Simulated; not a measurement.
# Relaxing BePd₃

These are results of an electronic-structure code, DFT r2SCAN, scalar-relativistic, plane waves, PAW, not measurements. Cutoff 500 eV, Γ-centred k mesh, Gaussian smearing, no spin polarisation in the final step.

The start puts BePd₃ on the A15 structure type (Pm-3n, No. 223), with Be in place of Si, Pd in place of Cr, at a guessed volume.

```xyz
8
Lattice="4.7481 0.0000 0.0000 0.0000 4.7481 0.0000 0.0000 0.0000 4.7481" Properties=species:S:1:pos:R:3 pbc="T T T"
Be    0.0000    0.0000    0.0000
Be    2.3740    2.3740    2.3740
Pd    0.0000    2.3740    1.1870
Pd    0.0000    2.3740    3.5611
Pd    1.1870    0.0000    2.3740
Pd    3.5611    0.0000    2.3740
Pd    2.3740    3.5611    0.0000
Pd    2.3740    1.1870    0.0000
```

Cell and atoms relax at zero pressure; the relaxation can't lower the symmetry of the start. After a coarse first stage the cell is made exact in the group found at 0.06 Å.

Energies over the elements count from the elements' standard structures at the same level, with no empirical corrections.

What does it relax into?

It keeps Pm-3n (No. 223). The result has the A15 structure. Conventional cell: a = 4.823 Å. Around Be lie 12 Pd at 2.70 Å; Pd has 2 Pd at 2.41 Å, 4 Be at 2.70 Å and 8 Pd at 2.95 Å.

```
Be Pd
1.0
     4.82328    0.00000    0.00000
     0.00000    4.82328    0.00000
     0.00000    0.00000    4.82328
Be Pd
2 6
Direct
  0.00000 0.00000 0.00000
  0.50000 0.50000 0.50000
  0.00000 0.50000 0.25000
  0.00000 0.50000 0.75000
  0.25000 0.00000 0.50000
  0.75000 0.00000 0.50000
  0.50000 0.75000 0.00000
  0.50000 0.25000 0.00000
```

What are its volume, energy, density and gap?

The volume per atom is 14.03 Å³ and the density is 9.72 g/cm³. The energy over the elements is 0.03 eV/atom and the gap on the 8×8×8 mesh is 0 eV (a metal).

The final run used a 8×8×8 mesh on its 8-atom cell and 0.10 eV smearing. The k mesh leaves about 4 meV/atom of noise in metals. A structure relaxed within its symmetry needn't be a true minimum. The steps took of the order of 2.3 core-minutes in all.